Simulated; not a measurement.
input.yaml

```yaml
crystal:
  lattice:
    - [0.0, 2.1604092567, 2.1604092567]
    - [2.1604092567, 0.0, 2.1604092567]
    - [2.1604092567, 2.1604092567, 0.0]
  atoms:
    - { symbol: Li, position: [0.0, 0.0, 0.0] }
hamiltonian:
  xc: pbe
  pseudopotentials:
    kind: paw_fr
    paw:
      Li: "pseudopotentials/Li.paw"
basis:
  ecutwfc: 420
  fft_grid_basis: typed
kpoints:
  mp_grid: { grid: [13, 13, 13], shift: [0, 0, 0] }
magnetization:
  noncollinear: true
  spin_orbit: true
scf:
  occupations: { method: fermi_dirac, width: 0.1 }
```

Output

```
Engine: dft, x86_64-unknown-linux-gnu
Pseudopotentials: kind: paw_fr
Pseudopotential: Li, paw_fr, valence charge 3, recommended cutoff 420 eV (normal) 
Functional definition: PBE
  parameter kappa = 0.804
  parameter beta = 0.06672455060314922
  exchange = pbe_x(kappa = kappa, mu = beta*pi^2/3)
  correlation = pbe_c(beta = beta)
non-collinear run that drives no moment, with spin-orbit: no starting moment large enough to seed its density (crystal.atoms[].spin), no starting occupations that ask for one, no magnetisation constraint and no magnetic field, so the semilocal B_xc is pinned to zero
Crystal: 1 atoms, lattice volume = 20.167 Å³
Basis set: ecut = 420 eV, 411 PW (Γ)
Bands: 12, of which v1, the nominal top of the filled ones, is band 3 counted from 1 (2 counted from 0)
Symmetry: 48 space group operations + 48 with time reversal
Magnetic group: BNS 225.117 (UNI 1619), of the structure as read, at distance tolerance 2.7e-5 Å
k-points: 84 of 2197
Projection manifold: j_resolved (fully-relativistic pseudo-atomic orbitals)
Non-local potential: Li, projectors of the file, l = 0: 3, l = 1: 4, l = 2: 2
PAW form: soft (Blöchl's): semilocal exchange-correlation on the pseudo side does not see the compensation charge
PAW one-centre angular grid: Li, 110 points (default); XC on 64 Gauss nodes
Initial density: superposition of atomic densities (chi_scale 0.1, normalization cell)
Initial wavefunctions: pseudopotential atomic-orbital guess
Functional: x = pbe(κ = 0.804, μ = 0.2195149727645171), c = pbe(β = 0.06672455060314922)
SCF iter   1: F=—  HF=-204.700438 eV  |F-HF|=—  |Δ(HF+E_count)|=         —  Δρ=3.83e-3  dr2=3.63e-3  dr2_m=0.00e0 (ungated)  ethr=3.10e-3  |M|=0.00e0 ∫|m|=0.00e0 μB  |m|>n=0.0e0 m-floor=0.0e0 τ_xc=0.0e0  β_m=0.30  ⟨swp⟩=4.3  Hψ=2665  notcnv=0
SCF iter   2: F=—  HF=-204.696613 eV  |F-HF|=—  |Δ(HF+E_count)|=   3.83e-3  Δρ=2.61e-3  dr2=1.74e-3  dr2_m=0.00e0 (ungated)  ethr=1.21e-4  |M|=0.00e0 ∫|m|=0.00e0 μB  |m|>n=0.0e0 m-floor=0.0e0 τ_xc=0.0e0  β_m=0.64  ⟨swp⟩=1.0  Hψ=841  notcnv=0  defer=32
SCF iter   3: F=—  HF=-204.693946 eV  |F-HF|=—  |Δ(HF+E_count)|=   2.67e-3  Δρ=1.52e-4  dr2=1.84e-6  dr2_m=0.00e0 (ungated)  ethr=5.79e-5  |M|=0.00e0 ∫|m|=0.00e0 μB  |m|>n=0.0e0 m-floor=0.0e0 τ_xc=0.0e0  β_m=0.76  ⟨swp⟩=2.2  Hψ=551  notcnv=0  defer=32
SCF iter   4: F=—  HF=-204.693948 eV  |F-HF|=—  |Δ(HF+E_count)|=   1.41e-6  Δρ=1.71e-5  dr2=2.21e-8  dr2_m=0.00e0 (ungated)  ethr=3.33e-9  |M|=0.00e0 ∫|m|=0.00e0 μB  |m|>n=0.0e0 m-floor=0.0e0 τ_xc=0.0e0  β_m=0.80  ⟨swp⟩=2.0  Hψ=810  notcnv=0
SCF iter   5: F=-204.693948 eV  HF=-204.693948 eV  |F-HF|=7.27e-10  |Δ(HF+E_count)|=   1.07e-8  Δρ=2.68e-6  dr2=5.38e-10  dr2_m=0.00e0 (ungated)  ethr=7.37e-10  |M|=0.00e0 ∫|m|=0.00e0 μB  |m|>n=0.0e0 m-floor=0.0e0 τ_xc=0.0e0  ⟨swp⟩=1.0  Hψ=1098  notcnv=0
SCF 1 converged in 5 iterations: F = -204.693948 eV  dr2 = 5.38e-10
SCF converged after 5 iterations
Magnetization: |M| = 0.0000 μB,  M = (+0.0000, +0.0000, +0.0000) μB
Absolute magnetization: 0.0000 μB (∫|m|)
  site 0: m = (+0.0000, +0.0000, +0.0000) μB, |m| = 0.0000 μB  (R = 1.26 Å)
Free energy (F): -204.693948 eV
Harris-Foulkes:  -204.693948 eV  (|F-HF|=7.27e-10)
Internal energy: -204.675814 eV  (E = F + TS)
E sigma→0 (E₀):  -204.684881 eV
Entropy (-TS):   -0.018134 eV (-18.134 meV/atom)
Fermi energy:    1.050451 eV
--- Per-component energies (eV) ---
  E_band       = -91.241287
  E_kinetic    = 21.233429
  E_local      = -132.016753  (includes V_loc(G=0)·N_el)
  E_nonlocal   = -33.242262
  E_hartree    = 39.197206
  E_xc         = -10.076519
  E_vxc        = -12.971407  (∫ρ·V_xc dr)
  E_paw        = -21.012713  (= ΣΔE_a)
  E_vpaw       = -12.638495  (= ΣTr[D̂ρ^β])
  E_aug_tail   = 0.000008  (compensation charges beyond the density's cutoff)
  E_ewald      = -68.758210
  E_smearing   = -0.018134  (= −TS)
  E_closure    = -0.000000  (closes the sum)
  Σ components = -204.693948   (vs F -204.693948, Δ=0.00e0)
```

Cost: the run behind this took 3 s of wall time on one thread (processor not recorded). The program was a development build.
